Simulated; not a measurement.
# WS2: the cost of one run

Computed with an electronic-structure code (DFT PBE+D3(BJ), scalar-relativistic, plane waves, PAW, unless a step's input says otherwise).

16 further runs of the same task are left out: 16 set aside as unsound or not needed.

## (1) Starting point

Symmetry: P-3m1, No. 164, trigonal system. Conventional cell: a = 2.915 Å, b = 2.915 Å, c = 32.000 Å, α = 90.00°, β = 90.00°, γ = 120.00°. W (site symmetry -3m) is surrounded by 6 S at 2.43 Å. Around S (site symmetry 3m) lie 3 W at 2.43 Å.

Coordinates:

```
CELL_PARAMETERS angstrom
2.91500 0.00000 0.00000
-1.45750 2.52446 0.00000
0.00000 0.00000 32.00000
ATOMIC_POSITIONS crystal
W 0.00000 0.00000 0.50000
S 0.33333 0.66667 0.55495
S 0.66667 0.33333 0.44505
```

This is the geometry of the first run shown, built on a cell relaxed beforehand with the same method.

## (2) What is varied

Atoms count from 1 in the order of the input.

The lattice constant and the thickness of a sheet are varied, nothing relaxed.

The axes are (1) lattice constant a of the sheet (both vectors scaled alike): 7 values from 2.915 to 3.422 Å; (2) thickness: height of S2 above S3, all heights scaled alike: 7 values from 2.855 to 3.517 Å.

Nothing else is relaxed. Points are written as (first, second).

## (3) Point (2.915 Å, 3.517 Å)

The sheet is isolated along c: the input cuts the Coulomb interaction between periodic copies.

input.yaml

```yaml
crystal:
  lattice:
    - [2.915, 0.0, 0.0]
    - [-1.4575, 2.524464052, 0.0]
    - [0.0, 0.0, 32.0]
  atoms:
    - { symbol: W, position: [0.0, 0.0, 0.5] }
    - { symbol: S, position: [0.3333333333, 0.6666666667, 0.554953125] }
    - { symbol: S, position: [0.6666666667, 0.3333333333, 0.445046875] }
  periodic: [true, true, false]
basis:
  ecutwfc: 420
kpoints:
  mp_grid: { grid: [15, 15, 1] }
hamiltonian:
  xc: pbe
  dispersion: d3bj
scf:
  occupations: { method: gaussian, width: 0.1 }
output:
  forces: true
  stress: true
  eigenvalues: true
```

Run with:

```
$ dft run input.yaml --threads 1 --pin off --max-ram 3072MiB --backend cpu --events-out ev --progress --plain --runs-dir out
```

Q: Estimate wall time and peak memory on 1 thread of Arm Neoverse V2, shared host.

About 7.1 s, with a peak of 0.45 GiB.
